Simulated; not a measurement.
# C started on a F site in rocksalt LiF, 64 atoms, charge +1

All numbers come from an electronic-structure code (PAW, plane waves, no spin–orbit coupling) at the single k point (¼, ¼, ¼) without its symmetry partners. The atoms were relaxed with PBEsol in a fixed cell; other functionals are single points on those atoms unless said otherwise. The valence top and gap of the host come from its small cell on a dense mesh, with the band extrema sought between the mesh points, lined up by the mean potential, PBEsol gap 9.05 eV, HSE06 gap 11.54 eV. The charge correction uses an assumed dielectric constant of 9.0.

Relaxed structure:

```cif
data_structure
_symmetry_space_group_name_H-M 'P 1'
_symmetry_Int_Tables_number 1
_cell_length_a 8.0152
_cell_length_b 8.0152
_cell_length_c 8.0152
_cell_angle_alpha 90.000
_cell_angle_beta 90.000
_cell_angle_gamma 90.000
_cell_volume 514.92
loop_
_atom_site_label
_atom_site_type_symbol
_atom_site_fract_x
_atom_site_fract_y
_atom_site_fract_z
_atom_site_occupancy
F1 F 0.25004 0.99955 0.99625 1
F2 F 0.25086 0.99948 0.49877 1
F3 F 0.25257 0.49956 0.99106 1
F4 F 0.74790 0.99957 0.00172 1
F5 F 0.75339 0.99953 0.49959 1
F6 F 0.74524 0.49956 0.00440 1
F7 F 0.75855 0.49959 0.49704 1
F8 F 0.99837 0.25154 0.99795 1
F9 F 0.00219 0.25005 0.49745 1
F10 F 0.99838 0.74757 0.99797 1
F11 F 0.00216 0.74908 0.49750 1
F12 F 0.49855 0.25626 0.00716 1
F13 F 0.50749 0.24360 0.50419 1
F14 F 0.49856 0.74284 0.00712 1
F15 F 0.50750 0.75539 0.50426 1
F16 F 0.99500 0.99955 0.24805 1
F17 F 0.00081 0.99956 0.74882 1
F18 F 0.99484 0.49958 0.24266 1
F19 F 0.00517 0.49958 0.74445 1
F20 F 0.49915 0.99950 0.25047 1
F21 F 0.50157 0.99957 0.75463 1
F22 F 0.42107 0.49949 0.32855 1
F23 F 0.50695 0.49960 0.75479 1
F24 F 0.24538 0.24359 0.24212 1
F25 F 0.25214 0.25004 0.74743 1
F26 F 0.24543 0.75539 0.24210 1
F27 F 0.25214 0.74910 0.74749 1
F28 F 0.74252 0.25623 0.25107 1
F29 F 0.75168 0.25155 0.75126 1
F30 F 0.74246 0.74282 0.25110 1
F31 F 0.75166 0.74757 0.75123 1
C1 C 0.29043 0.49948 0.45917 1
Li1 Li 0.99772 0.99959 0.99720 1
Li2 Li 0.99852 0.99960 0.49971 1
Li3 Li 0.99318 0.49950 0.98895 1
Li4 Li 0.99686 0.49954 0.49634 1
Li5 Li 0.50010 0.99961 0.00031 1
Li6 Li 0.50568 0.99951 0.50560 1
Li7 Li 0.50163 0.49954 0.98147 1
Li8 Li 0.54017 0.50006 0.53530 1
Li9 Li 0.24904 0.24429 0.99529 1
Li10 Li 0.24872 0.23240 0.50086 1
Li11 Li 0.24903 0.75489 0.99519 1
Li12 Li 0.24862 0.76656 0.50109 1
Li13 Li 0.74832 0.24827 0.00130 1
Li14 Li 0.75434 0.24431 0.50057 1
Li15 Li 0.74836 0.75082 0.00126 1
Li16 Li 0.75444 0.75492 0.50062 1
Li17 Li 0.24401 0.99953 0.24395 1
Li18 Li 0.24991 0.99958 0.75112 1
Li19 Li 0.21435 0.49979 0.20947 1
Li20 Li 0.25327 0.49959 0.75277 1
Li21 Li 0.74930 0.99960 0.24952 1
Li22 Li 0.75241 0.99961 0.75190 1
Li23 Li 0.76816 0.49957 0.24800 1
Li24 Li 0.76070 0.49950 0.75648 1
Li25 Li 0.99830 0.24430 0.24787 1
Li26 Li 0.00136 0.24771 0.74826 1
Li27 Li 0.99824 0.75486 0.24786 1
Li28 Li 0.00129 0.75139 0.74835 1
Li29 Li 0.49443 0.23254 0.25518 1
Li30 Li 0.50172 0.24433 0.75128 1
Li31 Li 0.49453 0.76649 0.25509 1
Li32 Li 0.50177 0.75488 0.75146 1
```

Chemical potentials μ are those of reference phases of the elements at zero temperature by the same functional (the usual solids, diamond for C, grey Sn, and the molecules H2, N2, O2, F2, Cl2, Br2 and S8).

```csv
functional,E(defect) − E(host) − Σ nμ + q·E_VBM (eV),monopole (eV),alignment (eV),formation energy at E_F = VBM (eV),moment (μB),"wall time, shared host"
PBEsol,8.03,0.28,-0.06,8.25,2.0,120 s on 7 threads of Neoverse-V2 (relaxation)
```

(1) Estimate the formation energy and moment that HSE06 gives on these atoms.

(2) How does the monopole term follow by hand for this cubic cell?

HSE06 one-electron levels near the gap (the ten most localised at most), from the host's valence top, not corrected for the charge's images:

| level (eV) | spin | filling | atoms sharing it | element of the atom with most weight |
| --- | --- | --- | --- | --- |
| -0.09 | down | 1.00 | 20.4 | spread |
| -0.05 | down | 1.00 | 19.0 | F |
| 0.00 | up | 1.00 | 20.6 | spread |
| 0.31 | down | 1.00 | 5.9 | C |
| 3.18 | up | 1.00 | 2.1 | C |
| 3.36 | up | 1.00 | 2.1 | C |
| 7.82 | down | 0.00 | 2.4 | C |
| 8.08 | down | 0.00 | 2.3 | C |
| 9.98 | up | 0.00 | 5.4 | C |
| 10.62 | down | 0.00 | 8.7 | C |

All elements are taken at their own reference at once; growth conditions shift these energies, within the limits that competing phases set.

One k point and a cell of this size can leave errors of several tenths of an eV in such numbers.

Results:

(1) 6.80 eV at E_F = VBM (6.57 eV before the monopole term 0.28 eV and the alignment -0.05 eV), moment 2.0 μB.

(2) q²·α·e²/(4πε₀)/(2εL) with the Madelung constant α = 2.837 and e²/4πε₀ = 14.40 eV·Å: 1 × 2.837 × 14.40 / (2 × 9.0 × 8.015) = 0.28 eV.
